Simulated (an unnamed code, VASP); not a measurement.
**Cr in VASP and in the unnamed code**

```
Cr
1.0
     3.74987    0.00000    0.00000
    -1.87494    3.24748    0.00000
     0.00000    0.00000    4.37056
Cr
4
Direct
  0.00000 0.00000 0.25000
  0.00000 0.00000 0.75000
  0.33333 0.66667 0.75000
  0.66667 0.33333 0.25000
```

Alike in both runs: functional PBEsol; k mesh 6 × 6 × 2; occupations gaussian, width 0.1 eV; no spin polarisation.

The unnamed code relaxed the structure, and its values are those at the end. VASP's run is a single point on that final structure, the one shown.

```csv
,VASP,unnamed code
version,VASP 6.6.1,unnamed code
potentials or method,"VASP PAW PBE potentials, release 64 (Cr_pv)","scalar-relativistic, plane waves, PAW"
plane-wave cutoff (eV),520,420
valence electrons in the cell,48,56
```

```csv
,VASP,unnamed code,unnamed code less VASP
gap on the k mesh at the Fermi level (eV),none,none,-
pressure (GPa),0.3,0.0,-0.30
```

A gap of «none» marks a metal or a gap that the smearing closes. The two sets of potentials don't hold the same shells in valence.

Caveats: the k mesh is coarse (spacing up to 0.72 Å⁻¹), so the values aren't converged; the PAW data sets were made with another functional, which shifts forces and pressure a little (VASP); the run has no spin polarisation. Spin polarisation is off, so any magnetic state and its effect on volume and gap are missing.
